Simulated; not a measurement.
The calculation used an electronic-structure code, DFT PBE, scalar-relativistic, plane waves, PAW. Settings: cutoff 420 eV, Γ-centred meshes spaced at most about 0.3 Å⁻¹, and about 0.25 Å⁻¹ or finer for metals (2π included), Gaussian smearing. No spin polarisation.

Each guess is relaxed in cell and atoms at zero pressure, on a coarse mesh first where it starts far from rest and then on a converged one. The steps can't lower the symmetry of the start, but it can rise. Energies are static (0 K, no zero-point motion).

Two unrelaxed guesses for In2GaN3:

A.

```xyz
6
Lattice="3.6175 0.0000 0.0000 -1.8087 3.1328 0.0000 0.0000 0.0000 8.8609" Properties=species:S:1:pos:R:3 pbc="T T T"
In    0.0000    2.0886    5.9073
In    1.8087    1.0443    2.9536
Ga    0.0000    0.0000    0.0000
N     1.8087    1.0443    7.3841
N     0.0000    0.0000    4.4305
N     0.0000    2.0886    1.4769
```

B.

```xyz
6
Lattice="-1.8087 1.8087 7.6738 1.8087 -1.8087 7.6738 1.8087 1.8087 -7.6738" Properties=species:S:1:pos:R:3 pbc="T T T"
In    0.0000    0.0000   10.2318
In    0.0000    0.0000    5.1158
Ga    0.0000    0.0000    0.0000
N     0.0000    1.8087    3.8369
N     1.8087    0.0000    6.3949
N     1.8087    0.0000    1.2789
```

Question: Where do they end, and which end is lower?

Answer: B ends lower, by 0.31 eV/atom. A: P-3m1 at 16.7 Å³/atom → P-3m1 at 11.9 Å³/atom; B: I-4m2 at 16.7 Å³/atom → I-4m2 at 14.5 Å³/atom. Counting N atoms around Ga and In (those within 1.25 times the shortest such distance or 1.15 times the sum of covalent radii), the end of A has In 6, Ga 6 and the end of B has In 4, Ga 4. End of A. Conventional cell: a = 3.228 Å, c = 7.932 Å. In is surrounded by 6 N at 2.32–2.34 Å; Ga is surrounded by 6 N at 2.20 Å; N on a site of symmetry 3m has 3 Ga at 2.20 Å and 3 In at 2.34 Å; 1 more site not described. End of B. Conventional cell: a = 3.439 Å, c = 14.749 Å. In is surrounded by 4 N at 2.17 Å; around Ga lie 4 N at 2.01 Å; N on a site of symmetry -4m2 is surrounded by 4 In at 2.17 Å; 1 more site not described.

Ends held by symmetry can be saddle points.
